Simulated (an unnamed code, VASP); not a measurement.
# Two plane-wave programs on Sb

```xyz
2
Lattice="3.0539 0.0000 0.0000 0.0000 3.0539 0.0000 0.0000 0.0000 31.3600" Properties=species:S:1:pos:R:3 pbc="T T T"
Sb    0.0000    0.0000    7.5060
Sb    0.0000    0.0000   10.4940
```

Alike in both runs: functional PBE; dispersion D3(BJ); k mesh 6 × 6 × 1; occupations gaussian, width 0.1 eV; no spin polarisation.

The unnamed code relaxed the structure, and its values are those at the end. VASP's run is a single point on that final structure, the one shown.

|  | VASP | unnamed code |
| --- | --- | --- |
| version | VASP 6.6.1 | unnamed code |
| potentials or method | VASP PAW PBE potentials, release 64 (Sb) | scalar-relativistic, plane waves, PAW |
| plane-wave cutoff (eV) | 520 | 420 |
| valence electrons in the cell | 10 | 30 |

|  | VASP | unnamed code | unnamed code less VASP |
| --- | --- | --- | --- |
| gap on the k mesh at the Fermi level (eV) | none | none | - |
| rms of the force components (eV/Å) | 0.014 | 0.001 | -0.0128 |

A gap of «none» marks a metal or a gap that the smearing closes. The two sets of potentials don't hold the same shells in valence. The unnamed code warned: «slab_cell_height_set».

The runs have no spin-orbit coupling, so splittings on Sb are missing.

Time and hardware:

|  | unnamed code | VASP |
| --- | --- | --- |
| wall time | 51 s | not given |
| run on | 1 thread | 1 core |
| processor | Arm Neoverse V2 | Intel Xeon 6975P-C (Granite Rapids) |
| launch command | `dft run input.yaml --threads 1 --pin off --max-ram 2048MiB --backend cpu --events-out ev --progress --plain --runs-dir out` | `mpirun -np 1 vasp_std > vasp.out` |

Each run was timed once on a shared host, so it is rough. The unnamed code's time covers its whole relaxation, of 10 steps. The unnamed code was a development build.
